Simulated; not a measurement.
A relaxation computed with an electronic-structure code, from input to last step.

```yaml
crystal:
  lattice:
    - [4.2705863328, -2.4512367493, -4.6504382953]
    - [4.2742978664, -2.4664568119, 4.6621559586]
    - [-1.7929424078, -8.0153120914, 0.0117772237]
  atoms:
    - { symbol: Ag, position: [0.1350680476, 0.3874054415, 0.6006714154] }
    - { symbol: Ag, position: [0.6380184525, 0.8854088006, 0.599300577] }
    - { symbol: Ag, position: [0.4368216073, 0.6883966613, 0.3985652223] }
    - { symbol: Ag, position: [0.8347916369, 0.0853709599, 0.802174359] }
    - { symbol: Ag, position: [0.738603195, 0.9887129586, 0.1988146462] }
    - { symbol: Ag, position: [0.5359043261, 0.7858763805, 0.000512637] }
    - { symbol: Ag, position: [0.3385605799, 0.586461059, 0.7950711976] }
    - { symbol: Ag, position: [0.0606294115, 0.8118733574, 0.6037952875] }
    - { symbol: Ag, position: [0.9634899866, 0.7127158227, 0.9991696439] }
    - { symbol: Ag, position: [0.2658704943, 0.0144021888, 0.7995962121] }
    - { symbol: Au, position: [0.9379483756, 0.1856891544, 0.4015308341] }
    - { symbol: Au, position: [0.2373800052, 0.4873259527, 0.2009999473] }
    - { symbol: Au, position: [0.0384075371, 0.2875674732, 0.995473782] }
    - { symbol: Au, position: [0.8623324141, 0.6133605688, 0.3966192016] }
    - { symbol: Au, position: [0.5652746105, 0.3140540549, 0.5987701599] }
    - { symbol: Au, position: [0.3594676216, 0.1091785365, 0.4086122204] }
    - { symbol: Au, position: [0.1623011537, 0.9123766147, 0.2005223482] }
    - { symbol: Au, position: [0.7626507275, 0.5138945867, 0.8019057247] }
    - { symbol: Au, position: [0.6605260065, 0.4106957325, 0.200389768] }
    - { symbol: Au, position: [0.4619377302, 0.2110975998, 0.0029016535] }
  symmetry: { detect: false }
basis:
  ecutwfc: 420
kpoints:
  mp_grid: { grid: [3, 3, 3] }
hamiltonian:
  xc: pbe
scf:
  occupations: { method: gaussian, width: 0.1 }
  lower_state_search: "off"
output:
  forces: true
  stress: true
  eigenvalues: true
relax:
  adjacent_minimum: "off"
  f_tol: 0.04
  max_steps: 25
  cell: { stress_tol: 0.3 }
```

```bash
dft run input.yaml --threads 4 --pin off --max-ram 9216MiB --backend cpu --events-out ev --progress --plain --runs-dir out
```

Method: DFT PBE, scalar-relativistic, plane waves, PAW.

Of 6 frames 5 are shown, positions in Å and forces in eV/Å; the SCF threshold varies from step to step. Steps run on the plane waves of an earlier cell, with a Pulay correction in the pressure. The basis is chosen afresh for the last frame, the zero of the energies, and at times for earlier ones too; energy and pressure step there, also at an unchanged geometry.

```xyz
20
Lattice="4.2706 -2.4512 -4.6504 4.2743 -2.4665 4.6622 -1.7929 -8.0153 0.0118" Properties=species:S:1:pos:R:3:forces:R:3 pbc="T T T" step=1 free_energy_over_end_meV_per_atom=12.15 pressure_GPa=0.06
Ag    1.1557   -6.1012    1.1851   -0.0502    0.0138    0.0073
Ag    5.4347   -8.5513    1.1679   -0.0582    0.0208   -0.0022
Ag    4.0933   -5.9633    1.1827   -0.0527    0.0009   -0.0080
Ag    2.4917   -8.6865   -3.4747   -0.0688    0.0031    0.0246
Ag    7.0239   -5.8427    1.1770   -0.1063   -0.0020   -0.0003
Ag    5.6468   -3.2561    1.1717   -0.0701    0.0294    0.0030
Ag    2.5270   -8.6491    1.1691   -0.0658   -0.0532   -0.0064
Ag    2.6465   -6.9907    3.5102    0.0569    0.0153    0.0095
Ag    5.3696  -12.1283   -1.1461    0.0778   -0.0175   -0.0324
Ag   -0.2366   -7.0962   -1.1599    0.0173   -0.0212   -0.0037
Au    4.0794   -5.9755   -3.4914   -0.0791    0.0221    0.0056
Au    2.7363   -3.3949    1.1704   -0.0277    0.0469    0.0399
Au   -0.3917   -8.7825    1.1738   -0.0586   -0.0369    0.0076
Au    5.5932   -6.8056   -1.1460    0.1028   -0.0363    0.0237
Au    2.6829   -6.9596   -1.1576    0.0677   -0.0119   -0.0242
Au    1.2692   -4.4256   -1.1579    0.0758    0.0338   -0.0458
Au    4.2334   -4.2554    3.5012    0.0607   -0.0229   -0.0140
Au    4.0157   -9.5645   -1.1414    0.0536    0.0242    0.0121
Au    4.2170   -4.2383   -1.1546    0.0977   -0.0221   -0.0068
Au    2.8698   -1.6762   -1.1640    0.0273    0.0137    0.0104
20
Lattice="4.2486 -2.4236 -4.7923 4.2448 -2.4250 4.7901 -1.7223 -7.7988 0.0020" Properties=species:S:1:pos:R:3:forces:R:3 pbc="T T T" step=2 free_energy_over_end_meV_per_atom=4.41 pressure_GPa=0.43
Ag    1.1667   -5.9473    1.2044    0.0180   -0.0067   -0.0303
Ag    5.4146   -8.3645    1.1890    0.0213   -0.0273    0.0189
Ag    4.0717   -5.8394    1.1974   -0.0145   -0.0049   -0.0071
Ag    2.5019   -8.4875   -3.5825    0.0494   -0.0026   -0.0185
Ag    6.9595   -5.7404    1.1964    0.0401    0.0252   -0.0027
Ag    5.5920   -3.1997    1.1952    0.0510   -0.0273   -0.0091
Ag    2.5301   -8.4629    1.1851    0.0122    0.0232    0.0016
Ag    2.6857   -6.8186    3.6008    0.0070   -0.0176   -0.0071
Ag    5.4231  -11.8576   -1.2036   -0.0288    0.0197    0.0313
Ag   -0.1823   -6.9211   -1.1993   -0.0028    0.0468    0.0166
Au    4.0625   -5.8493   -3.6040    0.0379   -0.0232   -0.0134
Au    2.7258   -3.3107    1.2078   -0.0105   -0.0474   -0.0223
Au   -0.3583   -8.5721    1.2007    0.0063    0.0305   -0.0013
Au    5.6190   -6.6839   -1.1886   -0.0742   -0.0066   -0.0017
Au    2.7249   -6.8031   -1.2098   -0.0537    0.0464    0.0269
Au    1.3186   -4.3011   -1.2098    0.0051   -0.0265    0.0213
Au    4.2364   -4.1764    3.5879   -0.0298    0.0155   -0.0056
Au    4.0591   -9.3377   -1.1911   -0.0279   -0.0157   -0.0103
Au    4.2378   -4.1623   -1.1961   -0.0287   -0.0077    0.0316
Au    2.8611   -1.6507   -1.2013    0.0222    0.0062   -0.0191
20
Lattice="4.4350 -2.5812 -4.8814 4.4058 -2.4243 4.7721 -1.4801 -7.5069 -0.1289" Properties=species:S:1:pos:R:3:forces:R:3 pbc="T T T" step=3 free_energy_over_end_meV_per_atom=2.58 pressure_GPa=0.61
Ag    1.4603   -5.8415    1.0908    0.0048   -0.0342    0.0171
Ag    5.8771   -8.3446    1.0507    0.0177    0.0146    0.0006
Ag    4.4054   -5.8474    1.0854    0.0203   -0.0030    0.0451
Ag    2.9460   -8.4115   -3.7720   -0.0025   -0.0739   -0.0092
Ag    7.3679   -5.8377    1.0844   -0.0259   -0.0180   -0.0221
Ag    5.8826   -3.3291    1.1326   -0.0009   -0.0671    0.0210
Ag    2.9205   -8.3400    1.0485    0.0194   -0.0008    0.0039
Ag    2.9330   -6.5986    3.5001    0.0151   -0.0041   -0.0248
Ag    5.8945  -11.6769   -1.4239   -0.0075   -0.0007    0.0093
Ag   -0.0012   -6.6782   -1.3270   -0.0223    0.0564   -0.0005
Au    4.4245   -5.9224   -3.7477    0.0174   -0.0171    0.0043
Au    2.9373   -3.3416    1.1490    0.0284   -0.0347    0.0197
Au   -0.0191   -8.3295    1.0619    0.0066   -0.0346   -0.0078
Au    5.8886   -6.6842   -1.3187    0.0295    0.0745   -0.0288
Au    2.9517   -6.6768   -1.3409   -0.0037    0.0856    0.0080
Au    1.4640   -4.1793   -1.3031    0.0048    0.0182   -0.0107
Au    4.4015   -4.0885    3.5288   -0.0253    0.0150   -0.0342
Au    4.4414   -9.1853   -1.3688   -0.0512    0.0286   -0.0151
Au    4.4258   -4.1612   -1.2729   -0.0115    0.0118    0.0044
Au    2.9437   -1.6596   -1.2589   -0.0133   -0.0163    0.0199
20
Lattice="4.3779 -2.5072 -4.8465 4.3803 -2.5182 4.8550 -1.5245 -7.6467 0.0094" Properties=species:S:1:pos:R:3:forces:R:3 pbc="T T T" step=4 free_energy_over_end_meV_per_atom=1.13 pressure_GPa=-1.31
Ag    1.4108   -5.9527    1.2248   -0.0017    0.0224   -0.0267
Ag    5.7909   -8.4559    1.2217    0.0090    0.0125    0.0048
Ag    4.3465   -5.9257    1.2298    0.0061    0.0095   -0.0349
Ag    2.8505   -8.4761   -3.6259    0.0100    0.0045    0.0174
Ag    7.2816   -5.9017    1.2102    0.0280   -0.0040    0.0194
Ag    5.8297   -3.3604    1.2208   -0.0046   -0.0086   -0.0134
Ag    2.8553   -8.4717    1.2208   -0.0044    0.0011   -0.0307
Ag    2.8845   -6.7665    3.6510   -0.0065    0.0072    0.0176
Ag    5.7798  -11.8179   -1.1947   -0.0220   -0.0020   -0.0057
Ag   -0.0467   -6.7686   -1.2071    0.0151   -0.0176    0.0135
Au    4.3473   -5.9271   -3.6448    0.0096    0.0176    0.0093
Au    2.9067   -3.3957    1.2303   -0.0095   -0.0008   -0.0086
Au   -0.0718   -8.4944    1.2198    0.0002   -0.0010   -0.0011
Au    5.8150   -6.7337   -1.1901   -0.0158    0.0090    0.0068
Au    2.8882   -6.7360   -1.2077    0.0117   -0.0128   -0.0062
Au    1.4272   -4.2212   -1.2256    0.0011   -0.0154    0.0164
Au    4.3618   -4.1953    3.6313    0.0119   -0.0004    0.0105
Au    4.3349   -9.2921   -1.1918   -0.0147   -0.0023    0.0048
Au    4.3709   -4.1864   -1.1899   -0.0227   -0.0101   -0.0032
Au    2.9113   -1.6526   -1.2240   -0.0007   -0.0089    0.0097
20
Lattice="4.3710 -2.5003 -4.8314 4.3579 -2.4821 4.8103 -1.5406 -7.6151 -0.0127" Properties=species:S:1:pos:R:3:forces:R:3 pbc="T T T" step=6 free_energy_over_end_meV_per_atom=0.00 pressure_GPa=0.09
Ag    1.3902   -5.9103    1.1898    0.0029   -0.0041    0.0027
Ag    5.7557   -8.3945    1.1788    0.0026   -0.0060    0.0011
Ag    4.3208   -5.8807    1.1900    0.0038   -0.0070    0.0005
Ag    2.8291   -8.4374   -3.6331    0.0010   -0.0005   -0.0056
Ag    7.2532   -5.8508    1.1788    0.0064    0.0018   -0.0059
Ag    5.8066   -3.3285    1.1917    0.0094    0.0059   -0.0081
Ag    2.8273   -8.4180    1.1771   -0.0012    0.0005    0.0030
Ag    2.8558   -6.7198    3.6051   -0.0063    0.0015   -0.0064
Ag    5.7415  -11.7546   -1.2348    0.0001   -0.0009    0.0077
Ag   -0.0602   -6.7479   -1.2215   -0.0041   -0.0037    0.0045
Au    4.3298   -5.8931   -3.6458   -0.0030    0.0018   -0.0029
Au    2.8903   -3.3662    1.2084   -0.0047    0.0057   -0.0138
Au   -0.0944   -8.4461    1.1871    0.0028    0.0030   -0.0068
Au    5.7914   -6.6923   -1.2128   -0.0052   -0.0049    0.0091
Au    2.8703   -6.7122   -1.2296   -0.0016   -0.0004    0.0037
Au    1.4134   -4.2124   -1.2299   -0.0017    0.0054   -0.0032
Au    4.3395   -4.1590    3.5904    0.0042    0.0007    0.0132
Au    4.3070   -9.2466   -1.2210    0.0023    0.0040    0.0012
Au    4.3515   -4.1659   -1.2032   -0.0068   -0.0001   -0.0004
Au    2.9035   -1.6496   -1.2236   -0.0010   -0.0026    0.0065
```

The run took 4.5 min on 4 threads of Arm Neoverse V2, with other jobs on the host, peak memory 2.2 GiB.

The k mesh is coarse. Spin–orbit coupling is left out, which can shift energies with elements as heavy as these.